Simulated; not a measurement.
Calculated core-level photoemission for NaMgF₃

Cell: a structure deposited in the COD (listed for 4.0 GPa and 1273 K), its atoms then relaxed with PBE in this cell, repeated to a supercell; a hole's nearest image is 7.8 Å away.

Space group Pm-3m (No. 221); a = 3.8760 Å.

```csv
site,Wyckoff,site symmetry,x,y,z
Na1,1a,m-3m,0.0000,0.0000,0.0000
Mg9,1b,m-3m,0.5000,0.5000,0.5000
F17,3c,4/mm.m,0.5000,0.5000,0.0000
```

One atom of each set is listed; the run and its k-mesh use a cell of 40 atoms with edges of 7.75, 7.75, 7.75 Å.

Computed with an electronic-structure code: DFT, PBE, plane waves and PAW, scalar-relativistic, 420 eV cutoff, Γ-centred 3×3×3 k-points, fixed occupations.

Each value is a total-energy difference between the cell with one core hole and the ground state (ΔSCF), counted from the top of the valence band. The valence electrons get no spin in the cell with the hole, so they can't polarise against the unpaired core electron; that puts absolute values high, by some tenths of an eV and in some cases by about 1 eV. The periodic images are corrected with the calculated ε∞ = 1.95.

Q: What binding energies does the calculation give for Na 1s, Mg 1s, F 1s?

A: 

| line | atom | first shell | E_B (eV) |
| --- | --- | --- | --- |
| Na 1s | 1 | 12 F at 2.74 Å | 1068.1 |
| Mg 1s | 9 | 6 F at 1.94 Å | 1298.6 |
| F 1s | 17 | 2 Mg at 1.94 Å, angle 180°; also 4 Na at 2.74 Å | 681.2 |

The program doubts some values: the potential far from the hole hasn't levelled off. Absolute PBE values can be off by an eV or more. Multiplets, satellites and widths aren't calculated.

This high-symmetry form of NaMgF3 is unstable when cold, to tilts of the octahedra. The symmetry of the cell holds that distortion back, wholly or in part, and it would change the field gradients, the more the larger the distortion.

The run took 3.4 min of wall time (3.4 min of CPU time) and 1 GiB at its peak, on 1 thread of Arm Neoverse V2 (aarch64; 8 cores open to the job, memory cap 3.0 GiB, no GPU), a shared host with a load of 0.5 a core.
